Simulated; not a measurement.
# TlCl: the cost of one run

Method: DFT PBE, scalar-relativistic, plane waves, PAW, unless a step names another level.

2 further runs of the same task are left out: 2 set aside as unsound or not needed.

## (1) Starting point

Symmetry: Fm-3m, No. 225, cubic system. The conventional cell has a = 6.531 Å, b = 6.531 Å, c = 6.531 Å, α = 90.00°, β = 90.00°, γ = 90.00°. Around Tl (site symmetry m-3m) lie 6 Cl at 3.27 Å. Around Cl (site symmetry m-3m) lie 6 Tl at 3.27 Å.

Structure file:

```
Tl Cl
1.0
     0.00000    3.26551    3.26551
     3.26551    0.00000    3.26551
     3.26551    3.26551    0.00000
Tl Cl
1 1
Direct
  0.00000 0.00000 0.00000
  0.50000 0.50000 0.50000
```

It came out lowest among 27 distinct ends of the trial cells. At a tolerance of 0.02 Å it has space group Fm-3m (No. 225).

## (2) Relaxing to 0.001 eV/Å, on the response runs' mesh and smearing

Contents of input.yaml:

```yaml
crystal:
  lattice:
    - [0.0, 3.2655121457, 3.2655121457]
    - [3.2655121457, 0.0, 3.2655121457]
    - [3.2655121457, 3.2655121457, 0.0]
  atoms:
    - { symbol: Tl, position: [0.0, 0.0, 0.0] }
    - { symbol: Cl, position: [0.5, 0.5, 0.5] }
basis:
  ecutwfc: 420
kpoints:
  mp_grid: { grid: [8, 8, 8] }
hamiltonian:
  xc: pbe
scf:
  occupations: { method: fixed }
output:
  forces: true
  stress: true
  eigenvalues: true
relax:
  adjacent_minimum: "off"
  f_tol: 0.001
  max_steps: 60
  cell: { stress_tol: 0.01 }
```

Launch:

```console
dft run input.yaml --threads 3 --pin off --max-ram 7680MiB --backend cpu --events-out ev --progress --plain --runs-dir out
```

**Question.** How long does this run take on 3 threads of Intel Xeon Platinum 8259CL at 2.50GHz (Skylake/Cascade Lake), shared host, and how much memory does it need?

About 2 s, with a peak of 0.41 GiB.
